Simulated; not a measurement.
What DFT gives for CrCuSe₂

```yaml
crystal:
  lattice:
    - [3.67901, -0.02483, 0.03503]
    - [-1.78493, 1.18833, 6.33527]
    - [1.86101, -3.25019, -0.02998]
  atoms:
    - { symbol: Se, position: [0.03228, 0.99555, 0.97415] }
    - { symbol: Cu, position: [0.12761, 0.38922, 0.13295] }
    - { symbol: Cr, position: [0.74054, 0.20934, 0.74000] }
    - { symbol: Se, position: [0.24392, 0.76564, 0.25343] }
```

The numbers come from plane-wave PAW DFT: PBE, non-collinear spin, 420 eV, 6×3×6 (shifted by 0, 0.5, 0 steps) k points, fermi-dirac occupations (width 0.1 eV). Nothing was relaxed.

Magnetic state (reached from a saved solution, and it need not be the lowest): Cr3 along (-0.48, 0.88, 0.00).

Give the spin moments.

Cr3 3.33 μB of spin moment in Bader basins; net size 3.47 μB a cell.

Where is the largest force?

The largest is on Se4: 4.04 eV/Å, components (-0.04, -0.11, -4.04). It makes 1° with the line to a nearest neighbour, Cu2 at 2.39 Å, pointing towards it.

Metal or insulator?

It is a metal, with about 2.7 states/eV a cell as the mean within 0.25 eV of the Fermi level, mostly Se p (49 %) and Cr d (30 %).

Is the cell too large or too small?

The pressure is 12.7 GPa (compression positive), so with the atoms held at these fractions the cell would first expand; the forces are large, so a full relaxation may end otherwise. The principal stresses 11.5, 12.5, 14.1 GPa differ, so its shape would change too.

What do density and ELF say about some of the short contacts?

Cu–Se at 2.39 Å: least valence density 0.48 e/Å³ and ELF 0.40 there. Cu–Cr at 2.39 Å: least valence density 0.37 e/Å³ and ELF 0.25 there. Se–Cr at 2.47 Å: least valence density 0.46 e/Å³ and ELF 0.33 there. These are pseudo-fields; inside the PAW spheres they differ from the all-electron ones.

Origin: a cell with a point defect, so it need not be a known compound. Caveats: the k mesh is coarse if the cell is a metal; atoms or cell far from equilibrium.

Cost: the run behind this (4 atoms in its input) took 65 s of wall time on 2 threads (processor not recorded). The program was a development build.
